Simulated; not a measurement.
# SrH3Pd: the cost of one run

Program: an electronic-structure code, driven from Python. Level of theory: DFT PBEsol, plane waves, PAW. These are calculated values, not measurements.

## 1. The system

Symmetry: Pm-3m, No. 221, cubic system. The conventional cell has a = 3.828 Å, b = 3.828 Å, c = 3.828 Å, α = 90.00°, β = 90.00°, γ = 90.00°. Around Sr (site symmetry m-3m) lie 12 H at 2.71 Å. Around H (site symmetry 4/mmm) lie 2 Pd at 1.91 Å and 4 Sr at 2.71 Å. Pd (site symmetry m-3m) is surrounded by 6 H at 1.91 Å.

No structure file is read: the coordinates are typed or built in the script.

## 2. Script

Input file ecut_srh3pd.py:

```python
'''Convergence of SrH3Pd with the plane-wave cutoff.'''

import warnings

import dft as az

XC = 'pbesol'
WIDTH_EV = 0.01
MIXING_BETA = 0.4
MAX_SCF = 200

warnings.simplefilter('ignore', az.DeckWarning)

system = (
    az.Lattice.of((3.828193, 0.0, 0.0), (0.0, 3.828193, 0.0), (0.0, 0.0, 3.828193))
    .atom('Sr', (0.5, 0.5, 0.5))
    .atom('H', (0.5, 0.0, 0.0))
    .atom('H', (0.0, 0.5, 0.0))
    .atom('H', (0.0, 0.0, 0.5))
    .atom('Pd', (0.0, 0.0, 0.0))
)

calc = (
    system.calculation()
    .functional(XC)
    .kpoints(8, center='gamma')
    .occupations(az.OccupationsMethod.COLD, width=WIDTH_EV)
    .mixing('anderson', ndim=4, beta=MIXING_BETA)
    .eigensolver('davidson', mixed_precision=False)
    .scf(max_iterations=MAX_SCF)
)

rows = []
for value in [250, 300, 350, 400, 450, 500]:
    report = calc.basis(value).run(threads=1, backend='cpu').report
    rows.append((value, report['free_energy_ev'] / len(report['lattice']['sites']), report['n_iterations'], report['n_pw']))

print(' cutoff (eV)   F/atom (eV)    iterations   plane waves')
for row in rows:
    print(f'{str(row[0]):>12s}  {row[1]:12.5f}  {row[2]:12d}  {row[3]:12d}')

# differences from the last row
for row in rows[:-1]:
    shift = 1000 * (row[1] - rows[-1][1])
    print(f'{row[0]}: {shift:+.2f} meV/atom' + ('  (within 1 meV)' if abs(shift) < 1 else ''))
```

## 3. What the engine is handed

The package turns the script's settings into the engine's input (first run):

```yaml
crystal:
  lattice:
    - [3.828193, 0.0, 0.0]
    - [0.0, 3.828193, 0.0]
    - [0.0, 0.0, 3.828193]
  atoms:
    - { symbol: Sr, position: [0.5, 0.5, 0.5] }
    - { symbol: H, position: [0.5, 0.0, 0.0] }
    - { symbol: H, position: [0.0, 0.5, 0.0] }
    - { symbol: H, position: [0.0, 0.0, 0.5] }
    - { symbol: Pd, position: [0.0, 0.0, 0.0] }
basis:
  ecutwfc: 250.0
kpoints:
  mp_grid:
    grid: [8, 8, 8]
    shift: [0.0, 0.0, 0.0]
hamiltonian:
  xc: pbesol
scf:
  max_iter: 200
  mixing:
    algorithm: anderson
    beta: 0.4
    ndim: 4
  occupations:
    method: cold
    width: 0.01
  eigensolver:
    kind: davidson
    mixed_precision: false
```

## 4. Launch

Started as:

```console
$ python ecut_srh3pd.py
```

**Question.** How long does this script take on 1 thread of Arm Neoverse V1, shared host, and how much memory does it need?

About 14 s, with a peak of 0.37 GiB.
